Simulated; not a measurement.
Trial structures of In2GeO2: starts and ends

These are results of an electronic-structure code, DFT PBE, scalar-relativistic, plane waves, PAW, not measurements. All cells share a 420 eV cutoff and Γ-centred k meshes spaced at most about 0.3 Å⁻¹ (about 0.25 or finer for metals, 2π included). No spin polarisation in the final relaxations.

Each guess was relaxed in cell and atoms at zero pressure, within the symmetry of its start. Temperature and zero-point effects are left out. Coordination counts O atoms around Ge and In (those within 1.25 times the shortest such distance or 1.15 times the sum of covalent radii, 1.27 where that leaves under three; the shortest distance is added where it exceeds 1.18 times the sum of covalent radii; a slash parts the counts of unlike sites).

```
guess      made from  start group  V start (Å³/atom)  end group  V end (Å³/atom)  coordination at the end  gap on mesh (eV)  E over the lowest end (meV/atom)
    1  Sn2Pd2Au type         P3m1               16.9       P3m1             20.5  In 1 from 2.5 Å/3, Ge 3              0.21                                 0
    2   Cs2HgO2 type       I4/mmm               16.2     I4/mmm             16.0    In 5, Ge 2 from 3.0 Å                 0                                21
    3    random cell       I4/mmm               21.1          ?                ?                        ?                 ?                                 ?
    4  LaSi2Ru2 type       I4/mmm               17.8     I4/mmm             17.5    In 4, Ge 8 from 3.5 Å                 0                                50
```

Guess 3 as it starts:

```
In Ge O
1.0
    -2.81762    2.81762    3.32025
     2.81762   -2.81762    3.32025
     2.81762    2.81762   -3.32025
In Ge O
2 1 2
Cartesian
  0.0000 2.8176 0.0000
  2.8176 0.0000 0.0000
  0.0000 0.0000 3.3203
  0.0000 2.8176 1.6601
  2.8176 0.0000 1.6601
```

Question: Fill in the missing row: what does this guess relax into, and where does it rank?

Answer: It ends in space group I4/mmm (No. 139), with a = 5.624 Å, c = 8.138 Å, 25.7 Å³/atom and no gap. It lies 0.54 eV/atom over the lowest end, above guess 4 and so the highest of the set. The shortest distance is 2.03 Å (In–O) in this end and 2.08 Å (Ge–O) in the lowest (guess 1).

```
In Ge O
1.0
    -2.81181    2.81181    4.06893
     2.81181   -2.81181    4.06893
     2.81181    2.81181   -4.06893
In Ge O
2 1 2
Direct
  0.50000 0.00000 0.50000
  0.00000 0.50000 0.50000
  0.50000 0.50000 0.00000
  0.75000 0.25000 0.50000
  0.25000 0.75000 0.50000
```

Energies over the elements count from the elements' standard structures at the same level (O₂ as a molecule), with no fitted energy shifts.

Question: Is the lowest end bound against the elements?

Answer: Yes: its formation energy is −0.668 eV/atom. Whether it is stable depends on the other phases of the system, which aren't compared here.

Weakly bound directions are ill-defined at this level, which has no dispersion term (P3m1, I4/mmm at 16.0 Å³/atom), and this can change margins and order among such cells. Kohn–Sham gaps at this level usually fall short of measured ones. Cells relaxed within their symmetry can be saddle points. A lower structure may well exist outside this small set. Some structure types and database cells were kept out of the candidates from the start, so a known form may be missing.

Timing: 4 of the runs behind this (PBE cell relaxation; inputs of 5 atoms) took 2.5 to 16 min of wall time each, on one thread of Intel Xeon at 2.5 GHz (Skylake/Cascade Lake). Launch command: `dft run input.yaml --threads 1 --pin off --max-ram 2560MiB --backend cpu --events-out ev --progress --plain --runs-dir out`. The hosts were shared with other jobs. The program was a development build.
